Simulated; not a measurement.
The numbers come from plane-wave PAW DFT: r2SCAN, spin-orbit coupling, 500 eV, 6×6×5 Γ-centred k points, fermi-dirac occupations (width 0.0409 eV). Nothing was relaxed.

Computed maps in the lattice plane spanned by a (left to right, 5.54 Å, 17 points from zero) and c (bottom to top, 5.15 Å, 16 points from zero), 90° apart, at height 0.000 along b. The fields are smooth PAW ones with compensation charges, not the true ones near nuclei.

Valence density. Digits on a logarithmic scale: 0 up to 0.03 e/Å³, each further digit a factor of 1.6, 9 from 1.3 e/Å³ up:
```
99975310000135799
99864210000124689
88753211111123578
98753211111123578
99753101111013579
99853100000013589
99853100000013589
99853100000013589
99853100000013589
99853100000013589
99753101111013579
98753211111123578
88753211111123578
99864210000124689
99975310000135799
99985310000135899
```

Problem. The cell is Rb$_{2}$PtC$_{2}$. Which atoms lie within 0.2 Å of this plane, and where (fractions of a and c)?

Solution. C at (0.00, 0.38), C at (0.00, 0.62), Pt at (0.00, 0.00). The whole cell:
```
C Rb Pt
1.0
     5.54017    0.00000    0.00000
    -2.77008    4.79793    0.00000
     0.00000    0.00000    5.14587
C Rb Pt
2 2 1
Direct
  0.00000 0.00000 0.37950
  0.00000 0.00000 0.62050
  0.33330 0.66670 0.26830
  0.66670 0.33330 0.73170
  0.00000 0.00000 0.00000
```

The state carries no moments; the state need not be the lowest.

Origin: a known structure type with other elements, at an estimated volume, so it need not be a known compound. Caveats: atoms or cell far from equilibrium.

The run behind this (5 atoms in its input) took 64 s of wall time on 2 threads (processor not recorded). The program was a development build.
